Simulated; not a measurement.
The elements of this relaxed trial crystal are hidden behind letters.

```
lattice vectors (Å)
   8.1409    0.0000    0.0000
   0.0000    8.1409    0.0000
   0.0000    0.0000    4.9469
fractional positions
X 0.6564 0.6564 0.0000
X 0.8436 0.1564 0.5000
X 0.3436 0.3436 0.0000
X 0.1564 0.8436 0.5000
Z 0.8047 0.8047 0.5000
Z 0.6953 0.3047 0.0000
Z 0.1953 0.1953 0.5000
Z 0.3047 0.6953 0.0000
Q 0.7434 0.7434 0.7004
Q 0.2566 0.2566 0.2996
Q 0.7434 0.7434 0.2996
Q 0.2566 0.2566 0.7004
Q 0.7284 0.4507 0.0000
Q 0.2284 0.0493 0.5000
Q 0.4507 0.7284 0.0000
Q 0.9507 0.7716 0.5000
Q 0.7716 0.9507 0.5000
Q 0.2716 0.5493 0.0000
Q 0.5493 0.2716 0.0000
Q 0.7566 0.2434 0.7996
Q 0.2434 0.7566 0.2004
Q 0.7566 0.2434 0.2004
Q 0.2434 0.7566 0.7996
Q 0.0493 0.2284 0.5000
```

All numbers below come from DFT PBE, scalar-relativistic, plane waves, PAW. Plane waves to 420 eV, a 4×4×6 mesh through Γ for the 24-atom cell and 0.02 eV Gaussian smearing; no spin polarisation.

```
Space group                               : P4_2/mnm (No. 136)
Conventional cell                         : a = 8.141 Å, c = 4.947 Å
Volume per atom                           : 13.66 Å³
Density                                   : 0.44 g/cm³
Formation energy                          : −0.252 eV/atom
Gap on the 4×4×6 mesh of the 24-atom cell : 6.63 eV
```

Energies are uncorrected and count from the elements' standard states at the same level.

Problem. X is an s-block element of period 2, Z is a p-block element of period 2 and Q is an s-block element of period 1. Which elements are they?

Solution. X = Li, Z = B, Q = H, so the formula is LiBH4. Density times volume gives a mean mass of 0.44 × 13.66/1.6605 = 3.6 u per atom, and this set has 3.6 u. Among the elements that the hints allow, noble gases aside, only these give it. Around Li lie 4 H at 1.77–1.79 Å; around B lie 4 H at 1.22 Å; H on its first site is surrounded by 1 B at 1.22 Å and 1 Li at 1.79 Å; 1 more site not described.

Kohn–Sham gaps at this level usually fall short of measured ones. A structure relaxed within its symmetry needn't be a true minimum.

Wall-clock times with 24 atoms in the input, where recorded: PBE single point, 7.8 s; PBE cell relaxation (2 runs), 95 s to 2 min each. They ran on one thread of Arm Neoverse V1. Launch command: `dft run input.yaml --threads 1 --pin off --max-ram 2560MiB --backend cpu --events-out ev --progress --plain --runs-dir out`. Each time covers all that its run computed. The hosts were shared, and the program was a development build.
